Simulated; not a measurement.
**How far is PAW off for OsO2?**

```
Os O
1.0
     0.00000    2.43216    2.43216
     2.43216    0.00000    2.43216
     2.43216    2.43216    0.00000
Os O
1 2
Direct
  0.00000 0.00000 0.00000
  0.25000 0.25000 0.25000
  0.75000 0.75000 0.75000
```

Atom numbers follow the list: Os1, O2, O3.

The cell was built from the fluorite type and relaxed in the same program, and has space group Fm-3m; it needn't be a known or the stable phase.

Spin–orbit coupling is left out, though it moves levels of the heavy atoms by tenths of an eV or more.

Methods: DFT, PBE, PAW with the program's default frozen-core files, scalar-relativistic; DFT, PBE, all-electron PAW with datasets made for the crystal, scalar-relativistic; DFT, PBE, all-electron LAPW, scalar-relativistic.

For PAW: a Γ-centred 11×11×11 k mesh, Fermi–Dirac smearing of 0.03 eV, cutoff 420 eV, no spin polarisation. The crystal-made all-electron datasets (AE datasets) take a cutoff of 600 eV at this cell. LAPW targets a basis error of 1 meV/atom. The runs share mesh, smearing and spin set-up. Plane-wave (PAW) pressures include the program's estimate of the Pulay term.

Stress and pressure are positive in compression.

Levels count from the top of the valence band.

```csv
quantity,PAW,AE datasets,LAPW
pressure (GPa),0.00,0.18,0.18
band gap (eV),0.950,0.959,0.959
highest filled level at U (eV),-0.390,-0.387,-0.387
lowest empty level at U (eV),1.400,1.405,1.405
highest filled level at L (eV),-1.140,-1.139,-1.139
lowest empty level at L (eV),0.950,0.959,0.959
highest filled level at K (eV),-0.390,-0.387,-0.387
lowest empty level at K (eV),1.400,1.405,1.405
```

PAW's pressure differs from the LAPW value by -0.19 GPa. Datasets made for the crystal and LAPW share parts of one code, so their agreement isn't an independent check.

Cost: 3 timed runs behind this (inputs of 3 atoms) took 27 to 41 s of wall time each, on one thread (processor not recorded). The program was a development build.
